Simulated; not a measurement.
Level of theory: DFT PBE, scalar-relativistic, plane waves, PAW. Settings: cutoff 420 eV, Γ-centred meshes spaced at most about 0.3 Å⁻¹, and about 0.25 Å⁻¹ or finer for metals (2π included), Gaussian smearing. No spin polarisation.

All energies are static (0 K, no zero-point motion).

Two relaxed structures of ZnGe2N2:

A. Space group Cmc2_1 (No. 36), orthorhombic, a = 12.753 Å, b = 5.991 Å, c = 5.248 Å. Zn is surrounded by 2 Ge at 2.47 Å; Ge is surrounded by 3 N at 1.87–1.89 Å and 1 Zn at 2.47 Å; around N lie 3 Ge at 1.87–1.89 Å.

B. Space group P-3m1 (No. 164), trigonal, a = 3.125 Å, c = 8.031 Å. Zn is surrounded by 2 N at 1.98 Å; Ge has 3 N at 2.01 Å; N is surrounded by 1 Zn at 1.98 Å and 3 Ge at 2.01 Å.

Task: Which would you expect to be lower, and how large is the difference?

Result: A is lower, by 30 meV/atom. A has space group Cmc2_1 (No. 36), 20.0 Å³/atom and no gap on its mesh; B has space group P-3m1 (No. 164), 13.6 Å³/atom and no gap. The shortest distance is 1.87 Å (Ge–N) in A and 1.98 Å (Zn–N) in B. The lower one is the more open, so pressure narrows the difference. Even the lower one lies +0.20 eV/atom against the reference forms of the elements (uncorrected), so neither is stable at this level. Both come from invented guesses.

The zero gap of P-3m1 may come from the functional, which often closes small gaps. Cells relaxed within their symmetry can be saddle points.

The preference for A probably reflects stronger Ge–N bonding: its contacts of 1.87–1.89 Å are typical of Ge(IV) nitrides, whereas 2.01 Å in B is long for such a bond and closer to what Ge(II) would give. The composition is electron-rich compared with the known nitride ZnGeN2. In A, the Zn–Ge contacts of 2.47 Å suggest that the surplus electrons enter covalent metal–metal bonds, with Zn taking the place that oxygen has in Ge2N2O. In B, Zn binds to N instead, and the surplus would remain largely in Ge-centred states.

The advantage of 30 meV/atom is modest for two such different bonding patterns and densities, and missing dispersion could favour A artificially, since attraction of that kind usually benefits the denser structure. The positive energy against the elements fits the reduced character of the composition, for which separation into ZnGeN2 and elemental Ge is a plausible outlet, but that reaction was not computed.
